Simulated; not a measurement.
The calculation used an electronic-structure code, DFT PBE, scalar-relativistic, plane waves, PAW. Several structures of Ga₄TeO were relaxed, and the powder pattern of one of them was computed from 10° to 70° in 2θ (λ = 1.5406 Å; lines under 1 % are left out).

Cu Kα1 powder pattern (kinematic, no thermal factors).
```json
{"2θ (°)": "18.62", "relative intensity": "3"}
{"2θ (°)": "22.98", "relative intensity": "16"}
{"2θ (°)": "26.46", "relative intensity": "14"}
{"2θ (°)": "26.89", "relative intensity": "11"}
{"2θ (°)": "29.75", "relative intensity": "100"}
{"2θ (°)": "32.91", "relative intensity": "37"}
{"2θ (°)": "37.77", "relative intensity": "53"}
{"2θ (°)": "38.08", "relative intensity": "7"}
{"2θ (°)": "40.82", "relative intensity": "3"}
{"2θ (°)": "44.67", "relative intensity": "5"}
{"2θ (°)": "45.22", "relative intensity": "24"}
{"2θ (°)": "46.97", "relative intensity": "9"}
{"2θ (°)": "49.30", "relative intensity": "4"}
{"2θ (°)": "50.95", "relative intensity": "22"}
{"2θ (°)": "54.48", "relative intensity": "18"}
{"2θ (°)": "55.42", "relative intensity": "4"}
{"2θ (°)": "56.82", "relative intensity": "5"}
{"2θ (°)": "58.99", "relative intensity": "1"}
{"2θ (°)": "60.34", "relative intensity": "20"}
{"2θ (°)": "61.56", "relative intensity": "2"}
{"2θ (°)": "61.77", "relative intensity": "4"}
{"2θ (°)": "63.30", "relative intensity": "23"}
{"2θ (°)": "65.13", "relative intensity": "5"}
{"2θ (°)": "68.39", "relative intensity": "3"}
{"2θ (°)": "69.02", "relative intensity": "8"}
```

Task: Which structure gives it?
A.

```
Ga Te O
1.0
     5.59682    0.00000    0.00000
    -2.79841    4.84699    0.00000
     0.00000    0.00000    7.30323
Ga Te O
4 1 1
Direct
  0.82421 0.17579 0.54277
  0.82421 0.64842 0.54277
  0.35158 0.17579 0.54277
  0.33333 0.66667 0.34314
  0.00000 0.00000 0.22465
  0.00000 0.00000 0.68064
```

B.

```
Ga Te O
1.0
     4.76027    0.00000    0.00000
     0.00000    4.76027    0.00000
     0.00000    0.00000    6.62654
Ga Te O
4 1 1
Direct
  0.00000 0.00000 0.69058
  0.00000 0.00000 0.30942
  0.50000 0.00000 0.00000
  0.00000 0.50000 0.00000
  0.50000 0.50000 0.50000
  0.00000 0.00000 0.00000
```

C.

```
Ga Te O
1.0
     4.56216    0.00000    0.00000
     0.74188    4.80667    0.00000
     1.30813    0.87481    6.33391
Ga Te O
4 1 1
Cartesian
  1.5678 2.8479 4.5799
  2.3094 1.6144 2.3334
  3.8424 3.8583 4.5144
  4.1903 3.3945 1.4725
  0.9845 0.0590 0.1073
  4.0069 4.8328 2.8272
```

D.

```
Ga Te O
1.0
     5.11357    0.00000    0.00000
    -2.55678    4.42848    0.00000
     0.00000    0.00000    5.10616
Ga Te O
4 1 1
Direct
  0.33333 0.66667 0.25485
  0.33333 0.66667 0.74515
  0.66667 0.33333 0.74515
  0.66667 0.33333 0.25485
  0.00000 0.00000 0.00000
  0.00000 0.00000 0.50000
```

Result: B. Its strongest line, at 2θ = 29.75°, has d = λ/(2 sin θ) = 3.001 Å and is the (1 1 1) reflection of the conventional P4/mmm cell with a = 4.760 Å, c = 6.627 Å. The others have their strongest lines at 12.1° (A); 31.7° (C); 35.1° (D).

The cells needn't be stable.
